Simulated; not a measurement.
All numbers below come from an electronic-structure code, DFT PBE, scalar-relativistic, plane waves, PAW. All cells share a 420 eV cutoff and Γ-centred k meshes spaced about 0.3 Å⁻¹ or finer (0.25 for metals, 2π included). Collinear spin where magnetic atoms keep a moment.

Temperature and zero-point effects are left out.

Compare these two cells of GaO₃, each relaxed at this level.

A. (no moments) Space group C2/m (No. 12), monoclinic, a = 4.056 Å, b = 4.219 Å, c = 4.755 Å, β = 99.8°. Ga is surrounded by 6 O at 2.03–2.11 Å; around O on a site of symmetry 2/m lie 4 Ga at 2.03–2.11 Å; O on a site of symmetry m is surrounded by 1 O at 1.32 Å and 1 Ga at 2.03 Å.

B. (ferromagnetic moments up to 0.3 μB) Space group C2/c (No. 15), monoclinic, a = 8.715 Å, b = 5.265 Å, c = 5.269 Å, β = 125.7°. Around Ga lie 2 O at 1.77 Å and 4 O at 2.21–2.22 Å; O on a site of symmetry 1 is surrounded by 1 O at 1.33 Å and 2 Ga at 2.21–2.22 Å; around O on a site of symmetry 2 lie 2 Ga at 1.77 Å.

**Question.** Which form is favoured at zero pressure, and by what margin per atom?

**Answer.** A is lower, by 12 meV/atom. A has space group C2/m (No. 12), 10.0 Å³/atom and no gap on its mesh; B has space group C2/c (No. 15), 12.3 Å³/atom and a gap of 0.13 eV. Counting O atoms around Ga (those within 1.25 times the shortest such distance or 1.15 times the sum of covalent radii; a plus sign parts nearer from farther groups), A has Ga 6 and B has Ga 2+4. A and B both hold O–O pairs. Their magnetic states differ too. The denser one is the lower, and pressure would at first widen the difference. Both come from trial cells of a structure search, whose lowest cell (P2_1/m, 12.3 Å³/atom) lies 111 meV/atom below the lower of the two.

The k mesh leaves some 4 meV/atom of noise in the energy of each metallic cell. Kohn–Sham gaps at this level usually fall short of measured ones. In C2/m an odd number of electrons in the primitive cell allows no gap without spin; a larger cell or a magnetic state could open one. A magnetic state wasn't ruled out in cells without spin, among them C2/m. Another magnetic order may lie lower. Small gaps are read on the mesh alone, and bands can cross between its points. Cells relaxed within their symmetry can be saddle points. Some candidate types were left out of the draw beforehand, so a known form may be missing.

Wall time of the runs, where recorded: PBE single point (2 runs, 4 atoms), 7.8 to 8.1 s each; PBE cell relaxation (3 runs, 4 to 8 atoms), 95 s to 30 min each. They ran on one thread of Intel Xeon at 2.7 GHz. Launch command: `dft run input.yaml --threads 1 --pin off --max-ram 2560MiB --backend cpu --events-out ev --progress --plain --runs-dir out`. The times give a sense of scale, and aren't a controlled comparison. The hosts were shared with other jobs. The program was a development build.
